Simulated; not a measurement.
## ThS: Boltzmann equation against the high-temperature formula (computed with an electronic-structure code)

Space group Fm-3m (No. 225), 2 atoms in the cell of the first input below: a = 3.998 Å, b = 3.998 Å, c = 3.998 Å, α = 60.00°, β = 60.00°, γ = 60.00°.

The cell was built from a prototype of a structure type listed for this compound, relaxed without spin–orbit coupling to zero pressure (pressure 0.0 GPa with this functional, without spin–orbit coupling). Functional: PBEsol.

Input:

```yaml
crystal:
  lattice:
    - [0.0, 2.826819, 2.826819]
    - [2.826819, 0.0, 2.826819]
    - [2.826819, 2.826819, 0.0]
  atoms:
    - { symbol: Th, position: [0.5, 0.5, 0.5] }
    - { symbol: S, position: [0.0, 0.0, 0.0] }
basis:
  ecutwfc: 420
  ecutrho_ratio: 4
kpoints:
  mp_grid: { grid: [10, 10, 10] }
hamiltonian:
  xc: pbesol
scf:
  occupations: { method: methfessel_paxton, width: 0.2 }
output: {}
phonons:
  supercell: [2, 2, 2]
  qpath:
    path:
      - [[0.0, 0.0, 0.0], [0.5, 0.0, 0.5], [0.625, 0.25, 0.625]]
      - [[0.375, 0.375, 0.75], [0.0, 0.0, 0.0], [0.5, 0.5, 0.5], [0.5, 0.25, 0.75], [0.5, 0.0, 0.5]]
    npoints: 6
  electrical_resistivity: { mesh: [20, 20, 20], temperatures: [50, 100, 200, 300, 500] }
  superconductivity: { mesh: [20, 20, 20], eliashberg_equations: false }
```

```bash
dft run input.yaml --threads 8 --pin off --max-ram 15360MiB --backend cpu --events-out ev --progress --plain --runs-dir out
```

Time: 47 s on 8 threads of AMD EPYC 7R43 64-Core Processor (Zen 3) (shared host), peak memory 2 GiB.

λ_tr,xx from the finest mesh down: 0.220, 0.188, 0.180. The next coarser mesh moves the resistivity at 300 K by 6 % along the axis that moves most.

The run gives λ_tr,xx = 0.220 and a Drude plasma energy ħω_p,xx = 5.87 eV.

Q: Estimate the resistivity along x at 300 K from the high-temperature formula.

A: ħ/τ = 2π λ_tr k_B T = 0.0357 eV and ρ = 1/(ε0 ω_p² τ) = 7.70 μΩ cm. The Boltzmann solution gives 7.21 μΩ cm, so the estimate is 7 % high; λ_tr itself still moves by 15 % between the two finest meshes.

```json
{"T (K)": "50", "ρ_xx (μΩ cm)": "0.57", "ρ_zz (μΩ cm)": "0.57", "formula, xx": "1.28", "R_H, field along x, y or z (10⁻¹¹ m³/C)": "-9.44"}
{"T (K)": "100", "ρ_xx (μΩ cm)": "1.90", "ρ_zz (μΩ cm)": "1.90", "formula, xx": "2.57", "R_H, field along x, y or z (10⁻¹¹ m³/C)": "-8.43"}
{"T (K)": "200", "ρ_xx (μΩ cm)": "4.59", "ρ_zz (μΩ cm)": "4.59", "formula, xx": "5.14", "R_H, field along x, y or z (10⁻¹¹ m³/C)": "-8.45"}
{"T (K)": "300", "ρ_xx (μΩ cm)": "7.21", "ρ_zz (μΩ cm)": "7.21", "formula, xx": "7.70", "R_H, field along x, y or z (10⁻¹¹ m³/C)": "-8.6"}
{"T (K)": "500", "ρ_xx (μΩ cm)": "12.29", "ρ_zz (μΩ cm)": "12.29", "formula, xx": "12.84", "R_H, field along x, y or z (10⁻¹¹ m³/C)": "-9.03"}
```

At 300 K the next coarser mesh moves R_H by under 1 %.

At 50 K the solution is 0.45 times the linear formula, and at 500 K 0.96 times. The formula is meant for temperatures above the phonon energies and for bands that vary little within k_B T.

Caveats: no spin-orbit coupling, which matters for these elements; not converged in the fine mesh; small supercell, couplings not converged in it.

The Boltzmann resistivity lies below the linear estimate at every temperature, and the relative gap closes steadily on warming. The formula gives each phonon mode its classical population, whereas at 50 K the stiffer modes are largely frozen out. Those dominated by light sulfur should drop out first, leaving mainly the softer, thorium-rich acoustic modes to scatter. The small excess remaining at 500 K probably combines residual quantum corrections with the formula's single averaged scattering rate, which does not let the electron distribution adjust to weakly scattered parts of the Fermi surface.

The negative Hall coefficient indicates predominantly electron-like transport, as expected when thorium keeps valence electrons in 6d-derived bands, with some 5f admixture, after the sulfur 3p shell is filled. Its magnitude falls between 50 and 100 K and then rises again, which suggests that the distribution of scattering over the Fermi surface changes with temperature, rather than the carrier count. R_H is therefore not a direct measure of carrier density here. In real samples, defect scattering would add a residual resistivity, most visible at the cold end.
